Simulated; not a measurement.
## InReSb2Te polymorphs, one row open

Computed with DFT PBE, scalar-relativistic, plane waves, PAW. Settings: cutoff 420 eV, Γ-centred meshes spaced at most about 0.3 Å⁻¹, and about 0.25 Å⁻¹ or finer for metals (2π included), Gaussian smearing. No spin polarisation.

These are static total energies at zero pressure. Rows are sorted by volume; energies count from the lowest form computed. Coordination counts Sb or Te atoms around In and Re (for each partner element, those within 1.25 times its shortest distance or 1.15 times the sum of covalent radii, where it is the nearest in units of that sum or under 1.3; a plus sign parts groups by distance over the sum of covalent radii; the shortest distance is added where it exceeds 1.18 times the sum of covalent radii).

```
row   form    source  atoms            coordination  V (Å³/atom)  gap on mesh (eV)  ΔE (meV/atom)
  1   I4mm  invented      5   In 8 from 3.4 Å, Re 5         26.2                 0            143
  2   P3m1  invented      5            In 3+3, Re 6         28.0                 0             74
  3   P3m1  invented      5   In 3 from 3.3 Å, Re 6         28.1                 0              0
  4     Cm  invented      5              In 6, Re 4         28.2                 0              ?
  5  P-4m2  invented      5  In 12 from 3.5 Å, Re 4         28.3                 0            132
```

The cell of row 4:

```
In Re Sb Te
1.0
     3.86171   -2.28441    0.00000
     3.86171    2.28441    0.00000
    -0.08461    0.00000    7.99111
In Re Sb Te
1 1 2 1
Direct
  0.03453 0.03453 0.02784
  0.36536 0.36536 0.23207
  0.37224 0.37224 0.55774
  0.70300 0.70300 0.26854
  0.71660 0.71660 0.76450
```

**Question.** How far above the lowest form does the open row lie?

**Answer.** 193 meV/atom, which puts it above row 1, the highest in the table. Counting Sb or Te atoms around In and Re, row 4 has In 6, Re 4 and the lowest form (row 3) has In 3 from 3.3 Å, Re 6.

An observed structure of this formula, if there is one, may be missing.

Weakly bound directions are ill-defined at this level, which has no dispersion term (P3m1 at 28.1 Å³/atom), and this can change margins and order among such cells. Spin–orbit coupling, which can matter for Re, Sb and Te, is left out. Cells relaxed within their symmetry can be saddle points. Some types were kept out of the candidates beforehand, so the set may lack a known form.
